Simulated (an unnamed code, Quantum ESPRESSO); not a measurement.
# Thickness dependence of 2H-MoTe2, part 2 of 7

Wanted: polarisability and band edges of 2H-MoTe2, layer by layer.

Quantum ESPRESSO 7.5; plane-wave DFT, PBE, PseudoDojo norm-conserving pseudopotentials; geometry by the unnamed code with PAW datasets.

So far: Set-up; Relaxation with the unnamed code, 1 layer.

## Step 3: SCF with pw.x, 1 layer: no field

The zero-field run is the reference. tefield and dipfield are on already, so that all runs share k-points and boundary.

Level of this step: plane-wave DFT, PBE, PseudoDojo norm-conserving pseudopotentials (Quantum ESPRESSO 7.5).

Input file n1.f0.in:

```
&control
  prefix = 'n1.f0'
  outdir = './out'
  pseudo_dir = './pseudo'
  calculation = 'scf'
  tprnfor = .true.
  tefield = .true.
  dipfield = .true.
/
&system
  ibrav = 0
  nat = 3
  ntyp = 2
  ecutwfc = 72
  ecutrho = 288
  occupations = 'smearing'
  smearing = 'fd'
  degauss = 0.004
  edir = 3
  emaxpos = 0.97
  eopreg = 0.04
  eamp = 0.0
  nbnd = 27
/
&electrons
  conv_thr = 1e-09
  mixing_beta = 0.4
  electron_maxstep = 120
  mixing_mode = 'plain'
/
ATOMIC_SPECIES
  Te  127.6000  Te.dojo-sr-pbe-0.4.1-standard.upf
  Mo  95.9500  Mo.dojo-sr-pbe-0.4.1-standard.upf
CELL_PARAMETERS angstrom
  3.55494347041317 -0.00000000000000 0.00000000000000
  -1.77747173520659 3.07867135439542 -0.00000000000000
  0.00000000000000 -0.00000000000000 20.77410263060000
ATOMIC_POSITIONS crystal
  Te  0.333333333333 0.666666666667 0.412969468806
  Mo  0.000000000000 -0.000000000000 0.500000013302
  Te  0.333333333333 0.666666666667 0.587030517892
K_POINTS automatic
  12 12 1 0 0 0
```

The run is started by

```sh
$ OMP_NUM_THREADS=1 mpirun -n 4 pw.x -nk 4 -in n1.f0.in > n1.f0.out
```

What it wrote:

```text
Program PWSCF v.7.5 starts
[citation notice left out]

     Parallel version (MPI & OpenMP), running on       4 processor cores
     Number of MPI processes:                 4
     Threads/MPI process:                     1

     MPI processes distributed on     1 nodes
[...]
Current dimensions of program PWSCF are:
     Max number of different atomic species (ntypx) = 10
     Max number of k-points (npk) =  40000
     Max angular momentum in pseudopotentials (lmaxx) =  4
     Presently no symmetry can be used with electric field

     K-points division:     npool     =       4
     Subspace diagonalization in iterative solution of the eigenvalue problem:
     a serial algorithm will be used

     G-vector sticks info
     --------------------
     sticks:   dense  smooth     PW     G-vecs:    dense   smooth      PW
     Sum         889     889    283               126453   126453   21663

     Using Slab Decomposition

     bravais-lattice index     =            0
     lattice parameter (alat)  =       6.7179  a.u.
     unit-cell volume          =    1534.3163 (a.u.)^3
     number of atoms/cell      =            3
     number of atomic types    =            2
     number of electrons       =        46.00
     number of Kohn-Sham states=           27
     kinetic-energy cutoff     =      72.0000  Ry
     charge density cutoff     =     288.0000  Ry
     scf convergence threshold =      1.0E-09
     mixing beta               =       0.4000
     number of iterations used =            8  plain     mixing
     Exchange-correlation= PBE
                           (   1   4   3   4   0   0   0)

     celldm(1)=   6.717870  celldm(2)=   0.000000  celldm(3)=   0.000000
     celldm(4)=   0.000000  celldm(5)=   0.000000  celldm(6)=   0.000000

     crystal axes: (cart. coord. in units of alat)
               a(1) = (   1.000000  -0.000000   0.000000 )
               a(2) = (  -0.500000   0.866025  -0.000000 )
               a(3) = (   0.000000  -0.000000   5.843722 )

     reciprocal axes: (cart. coord. in units 2 pi/alat)
               b(1) = (  1.000000  0.577350  0.000000 )
               b(2) = (  0.000000  1.154701  0.000000 )
               b(3) = (  0.000000  0.000000  0.171124 )

     PseudoPot. # 1 for Te read from file:
     ./pseudo/Te.dojo-sr-pbe-0.4.1-standard.upf
     Pseudo is Norm-conserving + core correction, Zval = 16.0
     Generated using ONCVPSP code by D. R. Hamann
     Using radial grid of 1294 points,  6 beta functions with:
                l(1) =   0
                l(2) =   0
                l(3) =   1
                l(4) =   1
                l(5) =   2
                l(6) =   2

     PseudoPot. # 2 for Mo read from file:
     ./pseudo/Mo.dojo-sr-pbe-0.4.1-standard.upf
     Pseudo is Norm-conserving + core correction, Zval = 14.0
     Generated using ONCVPSP code by D. R. Hamann
     Using radial grid of 1640 points,  6 beta functions with:
                l(1) =   0
                l(2) =   0
                l(3) =   1
                l(4) =   1
                l(5) =   2
                l(6) =   2

     atomic species   valence    mass     pseudopotential
     Te               16.00   127.60000     Te( 1.00)
     Mo               14.00    95.95000     Mo( 1.00)

     No symmetry found

   Cartesian axes

     site n.     atom                  positions (alat units)
         1        Te     tau(   1) = (  -0.0000000   0.5773503   2.4132789  )
         2        Mo     tau(   2) = (   0.0000000  -0.0000000   2.9218613  )
         3        Te     tau(   3) = (  -0.0000000   0.5773503   3.4304434  )

     number of k points=    74  Fermi-Dirac smearing, width (Ry)=  0.0040
                       cart. coord. in units 2pi/alat
        k(    1) = (   0.0000000   0.0000000   0.0000000), wk =   0.0138889
        k(    2) = (   0.0000000   0.0962250   0.0000000), wk =   0.0277778
        k(    3) = (   0.0000000   0.1924501   0.0000000), wk =   0.0277778
        k(    4) = (   0.0000000   0.2886751   0.0000000), wk =   0.0277778
        k(    5) = (   0.0000000   0.3849002   0.0000000), wk =   0.0277778
        k(    6) = (   0.0000000   0.4811252   0.0000000), wk =   0.0277778
        k(    7) = (   0.0000000  -0.5773503   0.0000000), wk =   0.0138889
        k(    8) = (   0.0833333   0.0481125   0.0000000), wk =   0.0277778
        k(    9) = (   0.0833333   0.1443376   0.0000000), wk =   0.0277778
        k(   10) = (   0.0833333   0.2405626   0.0000000), wk =   0.0277778
[...]
k(   74) = (  -0.5000000  -0.8660254   0.0000000), wk =   0.0138889

     Dense  grid:   126453 G-vectors     FFT dimensions: (  40,  40, 216)

     Initial potential from superposition of free atoms

     starting charge      45.9982, renormalised to      46.0000

     negative rho (up, down):  8.493E-05 0.000E+00

     Adding external electric field

     Computed dipole along edir(3) :
        Dipole                0.0000 Ry au,          0.0000 Debye
        Dipole field          0.0000 Ry au,

        Potential amp.       -0.0000 Ry
        Total length         37.6871 bohr

     Starting wfcs are   28 randomized atomic wfcs

     Self-consistent Calculation

     iteration #  1     ecut=    72.00 Ry     beta= 0.40
     Davidson diagonalization with overlap
     ethr =  1.00E-02,  avg # of iterations =  2.2

     Threshold (ethr) on eigenvalues was too large:
     Diagonalizing with lowered threshold

     Davidson diagonalization with overlap
     ethr =  3.19E-04,  avg # of iterations =  2.9

     negative rho (up, down):  4.559E-05 0.000E+00

     Adding external electric field

     Computed dipole along edir(3) :
        Dipole                0.0003 Ry au,          0.0008 Debye
        Dipole field          0.0000 Ry au,

        Potential amp.       -0.0002 Ry
        Total length         37.6871 bohr

     total energy              =    -560.00649921 Ry
     estimated scf accuracy    <       0.17901486 Ry

     iteration #  2     ecut=    72.00 Ry     beta= 0.40
[...]
negative rho (up, down):  3.687E-05 0.000E+00

[...]
Dipole               -0.0002 Ry au,         -0.0005 Debye
[...]
total energy              =    -559.99715094 Ry
     estimated scf accuracy    <       0.28813602 Ry

     iteration #  3     ecut=    72.00 Ry     beta= 0.40
[...]
negative rho (up, down):  1.820E-05 0.000E+00

[...]
Dipole                0.0005 Ry au,          0.0012 Debye
[...]
total energy              =    -560.04132848 Ry
     estimated scf accuracy    <       0.05111954 Ry

     iteration #  4     ecut=    72.00 Ry     beta= 0.40
[...]
negative rho (up, down):  2.216E-06 0.000E+00

[...]
Dipole               -0.0034 Ry au,         -0.0085 Debye
[...]
total energy              =    -560.04515750 Ry
     estimated scf accuracy    <       0.00205766 Ry

     iteration #  5     ecut=    72.00 Ry     beta= 0.40
[...]
negative rho (up, down):  1.527E-06 0.000E+00

[...]
Dipole                0.0091 Ry au,          0.0232 Debye
[...]
total energy              =    -560.04550188 Ry
     estimated scf accuracy    <       0.00093334 Ry

     iteration #  6     ecut=    72.00 Ry     beta= 0.40
[...]
negative rho (up, down):  8.769E-07 0.000E+00

[...]
Dipole               -0.0016 Ry au,         -0.0042 Debye
[...]
total energy              =    -560.04550597 Ry
     estimated scf accuracy    <       0.00048191 Ry

     iteration #  7     ecut=    72.00 Ry     beta= 0.40
[...]
negative rho (up, down):  4.750E-08 0.000E+00

[...]
Dipole               -0.0001 Ry au,         -0.0003 Debye
[...]
total energy              =    -560.04556118 Ry
     estimated scf accuracy    <       0.00011298 Ry

     iteration #  8     ecut=    72.00 Ry     beta= 0.40
[...]
Dipole                0.0002 Ry au,          0.0005 Debye
[...]
total energy              =    -560.04556839 Ry
     estimated scf accuracy    <       0.00000430 Ry

     iteration #  9     ecut=    72.00 Ry     beta= 0.40
[...]
Dipole               -0.0001 Ry au,         -0.0002 Debye
[...]
total energy              =    -560.04556926 Ry
     estimated scf accuracy    <       0.00000036 Ry

     iteration # 10     ecut=    72.00 Ry     beta= 0.40
[...]
Dipole               -0.0000 Ry au,         -0.0000 Debye
[...]
total energy              =    -560.04556929 Ry
     estimated scf accuracy    <       0.00000015 Ry

     iteration # 11     ecut=    72.00 Ry     beta= 0.40
[...]
Dipole                0.0000 Ry au,          0.0000 Debye
[...]
total energy              =    -560.04556929 Ry
     estimated scf accuracy    <       0.00000002 Ry

     iteration # 12     ecut=    72.00 Ry     beta= 0.40
[...]
Dipole               -0.0000 Ry au,         -0.0000 Debye
[...]
total energy              =    -560.04556929 Ry
     estimated scf accuracy    <          1.5E-09 Ry

     iteration # 13     ecut=    72.00 Ry     beta= 0.40
[...]
Dipole               -0.0000 Ry au,         -0.0000 Debye
[...]
End of self-consistent calculation

          k = 0.0000 0.0000 0.0000 ( 15809 PWs)   bands (ev):

   -59.8312 -35.6721 -35.6721 -35.6618 -35.6618 -35.6099 -35.6099 -35.5997
   -35.5997 -35.5897 -35.5810 -33.9762 -33.8467 -33.8467 -11.6675 -10.7313
    -4.0266  -0.8248  -0.7568  -0.7568   0.0129   0.0129   0.4413   3.9208
     3.9208   4.1846   4.1846

          k = 0.0000 0.0962 0.0000 ( 15725 PWs)   bands (ev):

   -59.8307 -35.6714 -35.6707 -35.6628 -35.6606 -35.6105 -35.6102 -35.6014
   -35.5998 -35.5891 -35.5803 -33.9720 -33.8551 -33.8482 -11.5743 -10.6665
    -3.9233  -1.0108  -0.9696  -0.6799  -0.1132   0.1002   0.4319   3.5350
     3.6453   3.9838   4.0031

          k = 0.0000 0.1925 0.0000 ( 15790 PWs)   bands (ev):

   -59.8293 -35.6697 -35.6668 -35.6656 -35.6572 -35.6119 -35.6109 -35.6059
   -35.6001 -35.5877 -35.5784 -33.9607 -33.8781 -33.8525 -11.3035 -10.4788
    -3.6379  -1.5387  -1.4215  -0.4621  -0.4226   0.0629   0.3487   2.8270
     3.0399   3.5196   4.1827

          k = 0.0000 0.2887 0.0000 ( 15820 PWs)   bands (ev):

   -59.8273 -35.6700 -35.6672 -35.6615 -35.6526 -35.6138 -35.6117 -35.6113
   -35.6006 -35.5858 -35.5758 -33.9453 -33.9094 -33.8582 -10.8860 -10.1916
    -3.2884  -2.2887  -2.0129  -0.7858  -0.2579  -0.1448   0.1211   2.3823
     3.0140   3.0851   4.3490

          k = 0.0000 0.3849 0.0000 ( 15802 PWs)   bands (ev):

   -59.8254 -35.6751 -35.6646 -35.6563 -35.6480 -35.6160 -35.6157 -35.6123
   -35.6010 -35.5842 -35.5732 -33.9406 -33.9301 -33.8640 -10.3876  -9.8555
    -3.4963  -2.7427  -2.5833  -1.1020  -0.5482  -0.0543   0.1979   2.3521
     2.6060   3.5006   4.4521

          k = 0.0000 0.4811 0.0000 ( 15846 PWs)   bands (ev):

   -59.8239 -35.6791 -35.6627 -35.6525 -35.6446 -35.6190 -35.6170 -35.6127
   -35.6013 -35.5831 -35.5712 -33.9633 -33.9191 -33.8683  -9.9389  -9.5639
    -4.1650  -3.3614  -2.4424  -1.3117  -0.6902   0.0387   0.4638   2.3589
     2.4988   3.9428   4.4989

[...]
the Fermi energy is     1.4271 ev

!    total energy              =    -560.04556929 Ry
     estimated scf accuracy    <          1.3E-10 Ry
     smearing contrib. (-TS)   =      -0.00000023 Ry
     internal energy E=F+TS    =    -560.04556907 Ry

     The total energy is F=E-TS. E is the sum of the following terms:
     one-electron contribution =   -2600.24642287 Ry
     hartree contribution      =    1300.66134543 Ry
     xc contribution           =    -119.21004973 Ry
     ewald contribution        =     858.74955810 Ry
     electric field correction =       0.00000000 Ry

     convergence has been achieved in  13 iterations

     Forces acting on atoms (cartesian axes, Ry/au):

     atom    1 type  1   force =     0.00000004    0.00000004   -0.00232013
     atom    2 type  2   force =    -0.00000001   -0.00000003   -0.00000749
     atom    3 type  1   force =    -0.00000004   -0.00000001    0.00232763

     Total force =     0.003286     Total SCF correction =     0.000062

[...]
=------------------------------------------------------------------------------=
   JOB DONE.
=------------------------------------------------------------------------------=
[key lines of the parts left out:]
Dipole field         -0.0000 Ry au,
```

Read from the output:

| Quantity | Value |
| --- | --- |
| free energy | -7619.8082 eV |
| Fermi energy | 1.427 eV |
| dipole along the normal | 0 e·Å |
| valence top, on the run's zero | 0.8858 eV |
| conduction bottom, on the run's zero | 1.962 eV |
| gap by band count | 1.076 eV |

The run needed 13 iterations to bring the estimated error under 1e-09 Ry; the largest force on any atom, held or free, is 0.06 eV/Å.

## Step 4: Potential by pp.x, 1 layer

The vacuum level is read from the electrostatic potential (plot_num = 11), averaged over planes.

Input file n1.f0.pot.in:

```
&inputpp
  prefix = 'n1.f0'
  outdir = './out'
  filplot = 'n1.f0.pot.dat'
  plot_num = 11
/
```

The run is started by

```sh
$ OMP_NUM_THREADS=1 mpirun -n 4 pp.x -in n1.f0.pot.in > n1.f0.pot.out
```

What it wrote:

```text
[banner, memory and clock lines left out]
Program POST-PROC v.7.5 starts

          URL

     ./out/n1.f0.save/

     IMPORTANT: XC functional enforced from input :
     Exchange-correlation= PBE
                           (   1   4   3   4   0   0   0)
     Any further DFT definition will be discarded
     Please, verify this is what you really want

     Adding external electric field

     Computed dipole along edir(3) :
        Dipole               -0.0000 Ry au,         -0.0000 Debye
        Dipole field         -0.0000 Ry au,

        Potential amp.        0.0000 Ry
        Total length         37.6871 bohr

     Calling punch_plot, plot_num =  11

     Adding external electric field

     Computed dipole along edir(3) :
        Dipole               -0.0000 Ry au,         -0.0000 Debye
        Dipole field         -0.0000 Ry au,

        Potential amp.        0.0000 Ry
        Total length         37.6871 bohr

     Writing data to file  n1.f0.pot.dat
     Message from routine chdens:
     namelist plot not found or invalid, exiting
```

Read from the output:

* slope of the potential above: 7.99e-5 eV/Å
* upper vacuum line continued to the top atoms, over the valence top: 4.888 eV
* slope of the potential below: -6.36e-5 eV/Å
* lower vacuum line continued to the bottom atoms, over the valence top: 4.888 eV
* vacuum level at the upper face over the valence top of the mesh: 4.888 eV
* vacuum level at the lower face over the valence top of the mesh: 4.888 eV

Electrostatic potential energy of an electron, with the sawtooth; zero at the highest filled level of the SCF mesh. Table of potential energy, planar mean by z:

```csv
z (Å),"potential energy, planar mean (eV)"
0.0,4.89
0.5,4.89
1.0,4.89
1.5,4.89
2.0,4.89
2.5,4.89
3.0,4.89
3.5,4.89
4.0,4.89
4.5,4.89
5.0,4.88
5.5,4.88
6.0,4.84
6.5,4.69
7.0,4.08
7.5,1.70
8.0,-6.35
8.5,-15.0
9.0,-10.4
9.5,-4.08
10.0,-13.8
10.5,-23.3
11.0,-6.79
11.5,-5.84
12.0,-14.1
12.5,-12.1
13.0,-1.79
13.5,3.16
14.0,4.46
14.5,4.78
15.0,4.86
15.5,4.88
16.0,4.89
16.5,4.89
17.0,4.89
17.5,4.89
18.0,4.89
18.5,4.89
19.0,4.89
19.5,4.89
20.0,4.89
20.5,4.89
```

## Step 5: Self-consistent run, 1 layer: field 0.1 V/Å

eamp is the field in Hartree atomic units (1 a.u. = 51.42 V/Å). With dipfield on, it is the field in the vacuum beside an isolated sheet. The run starts from the density of the one before.

n1.f1.in, as its differences from the input of step 3:

```diff
@@ -1,3 +1,3 @@
 &control
-  prefix = 'n1.f0'
+  prefix = 'n1.f1'
   outdir = './out'
@@ -21,3 +21,3 @@
   eopreg = 0.04
-  eamp = 0.0
+  eamp = 0.00194469
   nbnd = 27
@@ -29,2 +29,3 @@
   mixing_mode = 'plain'
+  startingpot = 'file'
 /
```

The run is started by

```sh
$ cp -r out/n1.f0.save out/n1.f1.save
$ OMP_NUM_THREADS=1 mpirun -n 4 pw.x -nk 4 -in n1.f1.in > n1.f1.out
```

What it wrote:

```text
[banner, memory and clock lines left out]
Program PWSCF v.7.5 starts
[...]
number of electrons       =        46.00
     number of Kohn-Sham states=           27
     kinetic-energy cutoff     =      72.0000  Ry
     charge density cutoff     =     288.0000  Ry
[...]
number of k points=    74  Fermi-Dirac smearing, width (Ry)=  0.0040
[...]
Dense  grid:   126453 G-vectors     FFT dimensions: (  40,  40, 216)
     The initial density is read from file :
[...]
Starting wfcs are   28 randomized atomic wfcs
[...]
estimated scf accuracy    <       0.01629170 Ry
[...]
estimated scf accuracy    <       0.25816659 Ry
[...]
estimated scf accuracy    <       0.00010022 Ry
[...]
estimated scf accuracy    <       0.00004368 Ry
[...]
estimated scf accuracy    <       0.00001013 Ry
[...]
estimated scf accuracy    <       0.00000011 Ry
[...]
estimated scf accuracy    <       0.00000003 Ry
[...]
estimated scf accuracy    <          3.1E-09 Ry
[...]
estimated scf accuracy    <          1.9E-09 Ry
[...]
Computed dipole along edir(3) :
        Dipole                0.0719 Ry au,          0.1829 Debye
        Dipole field          0.0006 Ry au,
        E field amplitude [Ha a.u.]:  1.9447E-03
        Potential amp.        0.1022 Ry
        Total length         37.6871 bohr
[...]
the Fermi energy is     1.4410 ev
!    total energy              =    -560.04570911 Ry
     estimated scf accuracy    <          7.1E-11 Ry
     smearing contrib. (-TS)   =      -0.00000023 Ry
     internal energy E=F+TS    =    -560.04570888 Ry
[...]
one-electron contribution =   -2600.24455849 Ry
     hartree contribution      =    1300.65956390 Ry
     xc contribution           =    -119.21003497 Ry
     ewald contribution        =     858.74955810 Ry
     electric field correction =      -0.00023742 Ry
     convergence has been achieved in  10 iterations
[...]
Total force =     0.003389     Total SCF correction =     0.000074
[...]
```

This step gave:

- free energy: -7619.8101 eV
- Fermi energy: 1.441 eV
- dipole along the normal: 0.03808 e·Å
- valence top, on the run's zero: 0.8996 eV
- conduction bottom, on the run's zero: 1.975 eV

## Step 6: Electrostatic potential, 1 layer

Input file n1.f1.pot.in:

```
&inputpp
  prefix = 'n1.f1'
  outdir = './out'
  filplot = 'n1.f1.pot.dat'
  plot_num = 11
/
```

The run is started by

```sh
$ OMP_NUM_THREADS=1 mpirun -n 4 pp.x -in n1.f1.pot.in > n1.f1.pot.out
```

Numbers from this step:

```
slope of the potential above                                          : 0.1001 eV/Å
upper vacuum line continued to the top atoms, over the valence top    : 4.755 eV
slope of the potential below                                          : 0.09992 eV/Å
lower vacuum line continued to the bottom atoms, over the valence top : 5.022 eV
```

The slope in the vacuum is 0.100 eV/Å for an applied 0.10 V/Å, as it should be.

[end of part 2 of 7]

[Logs are printed without paths, hosts, clocks, repeated set-up lines and the standing remarks that a program may print on its own settings, such as how far it seeks lower states.]

[Hosts, paths, dates, database ids (printed as entryN), source tags and the programs' standing remarks are cut or masked in the printed files.]

[Maps of the electrostatic potential energy from the unnamed code leave out the sawtooth potential of an applied field or a dipole correction, so their vacuum need not be flat; planar profiles and work functions include it.]
